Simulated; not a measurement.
AgAu under changes of volume

One of the cells (17.836 Å³/atom); the others are scaled copies at fixed shape and fractional positions:

```
CELL_PARAMETERS angstrom
2.91800 0.00000 0.00000
0.00000 2.91800 0.00000
0.00000 0.00000 4.18952
ATOMIC_POSITIONS crystal
Ag 0.00000 0.00000 0.00000
Au 0.50000 0.50000 0.50000
```

The cell was built by a generator and needn't be a form met in nature.

* Program: an electronic-structure code
* Functional: r2SCANh
* Potentials or basis: built-in PAW
* Cutoff: 500 eV (not typed: the program's choice for these potentials)
* k mesh: 5 × 5 × 3
* Occupations: fermi-dirac, width 0.05 eV
* Spin: no spin polarisation

```csv
volume (Å³/atom),energy over the lowest point (meV/atom),pressure (GPa)
16.766,9.08,5.0
17.123,1.32,1.9
17.480,0.00,-0.7
17.836,4.29,-3.1
18.193,13.38,-5.1
18.550,26.69,-6.8
18.906,?,?
```

**Question.** What does the run at 18.906 Å³/atom give?

**Answer.** Energy over the lowest point 43.63 meV/atom; pressure -8.3 GPa.

Worked out: A Birch-Murnaghan fit of order 3 (a polynomial in V^(-2/3)) to the other rows has its minimum at 17.38 Å³/atom with B0 = V·E''(V) = 127 GPa and B' = 6.0 at fixed shape and positions, which overstates the stiffness. It gives 43.54 meV/atom at 18.906 Å³/atom, against the run's 43.63, and -dE/dV = -8.3 GPa, against -8.3.

Energies are extrapolated to zero smearing.

Caveats: all runs use coarse meshes; the PAW data sets come from PBE, with cores solved anew for the run's functional, which leaves a small shift of forces and pressure; the thresholds are loose for stress.

Timing: 7 timed runs behind this (r2SCANh single point; inputs of 2 atoms) took 14 to 16 s of wall time each (median 15 s), on 2 threads of Intel Xeon at 2.7 GHz. Launch command: `dft run input.yaml --threads 2 --pin off --max-ram 5632MiB --backend cpu --events-out ev --progress --plain --runs-dir out`. The hosts were shared with other jobs. The program was a development build.
